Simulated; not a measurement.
## LuVO4 — 175Lu nuclear quadrupole resonance

Cell: a COD entry (listed for 873 K) whose atoms were relaxed with PBE, the cell held.

```cif
data_LuVO4
_symmetry_space_group_name_H-M 'I4_1/amd:1'
_symmetry_Int_Tables_number 141
_cell_length_a 7.0367
_cell_length_b 7.0367
_cell_length_c 6.2718
_cell_angle_alpha 90.000
_cell_angle_beta 90.000
_cell_angle_gamma 90.000
loop_
_atom_site_label
_atom_site_type_symbol
_atom_site_symmetry_multiplicity
_atom_site_Wyckoff_symbol
_atom_site_fract_x
_atom_site_fract_y
_atom_site_fract_z
Lu Lu 4 a 0.0000 0.5000 0.2500
V V 4 b 0.0000 0.0000 0.5000
O O 16 h 0.0000 0.1875 0.3252
```

One atom of each set is listed; the run and its k-mesh use a cell of 12 atoms with edges of 5.88, 5.88, 5.88 Å.

The numbers come from a DFT calculation (r2SCAN, plane waves and PAW, scalar-relativistic, 500 eV cutoff, Γ-centred 5×5×5 k-points, Fermi–Dirac smearing 0.02 eV).

175Lu: I = 7/2, Q = 3490 mb (year-2017 value). Static lattice, zero field.

Problem. At which frequencies do the 175Lu NQR lines lie?

Solution. For I = 7/2 and η = 0 the lines are |C_Q|/14 times 1, 2 and 3; η shifts the lowest up most.

```csv
site,atoms,V_zz (10²¹ V/m²),C_Q (MHz),η,line frequencies (MHz)
Lu,2,14.59,1231,0.00,"88.0, 175.9, 263.9"
```

Problem. And for ¹⁷⁶Lu (I = 7, Q = 4970 mb) on Lu?

Solution. C_Q scales with Q to 1753 MHz, with lines at 14.5, 43.4, 72.3, 101.2, 130.1, 159.0, 187.9 MHz.

An axis of threefold or higher order runs through Lu, so V_zz lies along it and η is zero.

The largest force is 0.3 eV/Å, so the atoms aren't at the calculated equilibrium and relaxing them would move these values. Without spin–orbit coupling the gradients at and beside Lu can be off by some per cent, at some sites by more.

Run time: the run behind this (12 atoms in its input) needed 50 s on one thread of Arm Neoverse V1. The command was `dft run input.yaml --threads 1 --pin off --max-ram 2560MiB --backend cpu --events-out ev --progress --plain --runs-dir out`. The host was shared, so the time is rough. The program was a development build.
